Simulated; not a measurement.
Input

```yaml
crystal:
  lattice:
    - [4.9270811238, 0.0, 0.0]
    - [-2.4635405619, 4.2669774197, 0.0]
    - [0.0, 0.0, 2.890460952]
  atoms:
    - { symbol: Li, position: [0.0, 0.0, 0.0] }
    - { symbol: Li, position: [0.3333333333, 0.6666666667, 0.5] }
    - { symbol: Li, position: [0.6666666667, 0.3333333333, 0.5] }
hamiltonian:
  xc: rpbe
  pseudopotentials:
    kind: paw
    paw:
      Li: "pseudopotentials/Li.paw"
basis:
  ecutwfc: 420
  fft_grid_basis: typed
kpoints:
  mp_grid: { grid: [8, 8, 12], shift: [0, 0, 0] }
magnetization:
  spin_polarized: false
scf:
  occupations: { method: fermi_dirac, width: 0.1 }
  lower_state_search: "off"
output:
  stress: true
  write_density: true
  write_potential: true
  elf: true
  volumetric_format: npy
```

Terminal output

```
Engine: dft, aarch64-unknown-linux-gnu
Pseudopotentials: kind: paw
Pseudopotential: Li, paw, valence charge 3, recommended cutoff 420 eV (normal) 
Functional definition: RPBE
  parameter kappa = 0.804
  parameter beta = 0.06672455060314922
  exchange = rpbe_x(kappa = kappa, mu = beta*pi^2/3)
  correlation = pbe_c(beta = beta)
Crystal: 3 atoms, lattice volume = 60.768 Å³
Basis set: ecut = 420 eV, 1179 PW (Γ)
Bands: 9, of which v1, the nominal top of the filled ones, is band 5 counted from 1 (4 counted from 0)
Symmetry: 24 space group operations
Space group: P6/mmm (ITA 191), of the structure as read, at distance tolerance 3.9e-5 Å
k-points: 70 of 768
Non-local potential: Li, projectors of the file, l = 0: 3, l = 1: 2, l = 2: 1
PAW form: soft (Blöchl's): semilocal exchange-correlation on the pseudo side does not see the compensation charge
PAW one-centre angular grid: Li, 110 points (default); XC on 64 Gauss nodes
Initial density: superposition of atomic densities (neutral atoms: chi_scale 0, normalization atom), corrected by the library's trained network
Initial wavefunctions: pseudopotential atomic-orbital guess
Functional: x = rpbe, c = pbe(β = 0.06672455060314922)
SCF iter   1: F=—  HF=-616.302277 eV  |F-HF|=—  |Δ(HF+E_count)|=         —  Δρ=1.55e-3  dr2=1.62e-3  ethr=1.77e-3  ⟨swp⟩=4.0  Hψ=3691  notcnv=0
SCF iter   2: F=—  HF=-616.301255 eV  |F-HF|=—  |Δ(HF+E_count)|=   1.02e-3  Δρ=8.69e-4  dr2=7.46e-4  ethr=1.80e-5  ⟨swp⟩=2.0  Hψ=1404  notcnv=0
SCF iter   3: F=—  HF=-616.301031 eV  |F-HF|=—  |Δ(HF+E_count)|=   2.24e-4  Δρ=8.68e-5  dr2=8.22e-6  ethr=8.29e-6  ⟨swp⟩=2.4  Hψ=942  notcnv=0
SCF iter   4: F=—  HF=-616.301031 eV  |F-HF|=—  |Δ(HF+E_count)|=   7.09e-8  Δρ=2.90e-5  dr2=8.26e-7  ethr=9.13e-8  ⟨swp⟩=1.9  Hψ=719  notcnv=0
SCF iter   5: F=—  HF=-616.301032 eV  |F-HF|=—  |Δ(HF+E_count)|=   1.33e-7  Δρ=1.22e-5  dr2=1.48e-7  ethr=9.18e-9  ⟨swp⟩=1.0  Hψ=629  notcnv=0
SCF iter   6: F=-616.301032 eV  HF=-616.301032 eV  |F-HF|=8.97e-10  |Δ(HF+E_count)|=   2.16e-8  Δρ=2.63e-6  dr2=6.74e-9  ethr=1.11e-9  ⟨swp⟩=5.6  Hψ=2352  notcnv=0
SCF 1 converged in 6 iterations: F = -616.301032 eV  dr2 = 6.74e-9
SCF converged after 6 iterations
Free energy (F): -616.301032 eV
Harris-Foulkes:  -616.301032 eV  (|F-HF|=8.97e-10)
Internal energy: -616.253098 eV  (E = F + TS)
E sigma→0 (E₀):  -616.277065 eV
Entropy (-TS):   -0.047933 eV (-15.978 meV/atom)
Fermi energy:    1.093308 eV
--- Per-component energies (eV) ---
  E_band       = -274.511341
  E_kinetic    = 63.666505
  E_local      = -397.103305  (includes V_loc(G=0)·N_el)
  E_nonlocal   = -99.835839
  E_hartree    = 117.997921
  E_xc         = -30.522990
  E_vxc        = -38.992614  (∫ρ·V_xc dr)
  E_paw        = -64.804248  (= ΣΔE_a)
  E_vpaw       = -38.242120  (= ΣTr[D̂ρ^β])
  E_aug_tail   = 0.000071  (compensation charges beyond the density's cutoff)
  E_ewald      = -205.651214
  E_smearing   = -0.047933  (= −TS)
  E_closure    = 0.000000  (closes the sum)
  Σ components = -616.301032   (vs F -616.301032, Δ=0.00e0)
--- Stress (GPa, compression-positive) ---
        0.545846       0.000000       0.000000
        0.000000       0.545846       0.000000
        0.000000       0.000000       0.659496
  P = ⅓ Tr σ = 0.5837 GPa (5.837 kbar)
--- Band table (eV; the first three rows and the last of 70) ---
  k-point 0: bands = ["-45.6572", "-45.6371", "-45.5342", "-2.4984", "3.2148", "3.2148", "3.2699", "3.2699", "6.9437"]
  k-point 1: bands = ["-45.6564", "-45.6364", "-45.5335", "-2.4047", "3.3347", "3.3347", "3.3930", "3.3930", "6.7309"]
  k-point 2: bands = ["-45.6543", "-45.6345", "-45.5316", "-2.1236", "3.6930", "3.6930", "3.7620", "3.7620", "6.0042"]
  k-point 69: bands = ["-45.6374", "-45.6348", "-45.5237", "1.9157", "2.0783", "2.6777", "4.2356", "4.5423", "5.2691"]
```

Run time: the RPBE equation of state behind this (3 atoms in its input) needed 1.3 s (wall time) on 2 threads (processor not recorded). The program was a development build.
